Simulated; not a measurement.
Theory: DFT PBE, scalar-relativistic, plane waves, PAW. All cells share a 420 eV cutoff and Γ-centred k meshes spaced at most about 0.3 Å⁻¹ (about 0.25 or finer for metals, 2π included). No spin polarisation.

Temperature and zero-point effects are left out.

Two relaxed structures of Zn2CdO3:

A.

```yaml
crystal:
  lattice:
    - [3.35849, 0.00000, 0.00000]
    - [-1.67924, 2.90854, 0.00000]
    - [0.00000, 0.00000, 8.41730]
  atoms:
    - { symbol: Zn, position: [0.66667, 0.33333, 0.34546] }
    - { symbol: Zn, position: [0.33333, 0.66667, 0.65630] }
    - { symbol: Cd, position: [0.00000, 0.00000, 0.00658] }
    - { symbol: O, position: [0.00000, 0.00000, 0.27055] }
    - { symbol: O, position: [0.66667, 0.33333, 0.58147] }
    - { symbol: O, position: [0.33333, 0.66667, 0.88965] }
```

B.

```yaml
crystal:
  lattice:
    - [-1.60544, 1.60544, 6.65850]
    - [1.60544, -1.60544, 6.65850]
    - [1.60544, 1.60544, -6.65850]
  atoms:
    - { symbol: Zn, position: [0.67101, 0.67101, 0.00000] }
    - { symbol: Zn, position: [0.32899, 0.32899, 0.00000] }
    - { symbol: Cd, position: [0.00000, 0.00000, 0.00000] }
    - { symbol: O, position: [0.50000, 0.50000, 0.00000] }
    - { symbol: O, position: [0.82515, 0.82515, 0.00000] }
    - { symbol: O, position: [0.17485, 0.17485, 0.00000] }
```

Task: Which is lower in energy, and by how much?

Result: A is lower, by 121 meV/atom. A has Zn and Cd ordered on zinc blende sites, space group P3m1 (No. 156), 13.7 Å³/atom and a gap of 0.11 eV on its mesh; B has Zn and Cd ordered on rock salt sites, space group I4/mmm (No. 139), 11.4 Å³/atom and no gap. Counting O atoms around Cd and Zn (those within 1.25 times the shortest such distance or 1.15 times the sum of covalent radii; a plus sign parts nearer from farther groups), A has Zn 4, Cd 4 and B has Zn 1+5, Cd 6. The lower one is the more open, so pressure narrows the difference. In A, Zn on its first site is surrounded by 4 O at 1.99–2.04 Å; around Cd lie 4 O at 2.17–2.22 Å; O on its first site has 3 Zn at 2.04 Å and 1 Cd at 2.22 Å; 3 more sites not described. In B, Zn is surrounded by 1 O at 2.05 Å and 5 O at 2.27–2.28 Å; Cd is surrounded by 6 O at 2.27–2.33 Å; around O on a site of symmetry 4/mmm lie 4 Cd at 2.27 Å and 2 Zn at 2.28 Å; 1 more site not described. Both come from invented guesses. Checks on A: no imaginary mode at Γ (other wave vectors untested).

Kohn–Sham gaps at this level usually fall short of measured ones. The zero gap of I4/mmm may come from the functional, which often closes small gaps. Cells relaxed within their symmetry can be saddle points.
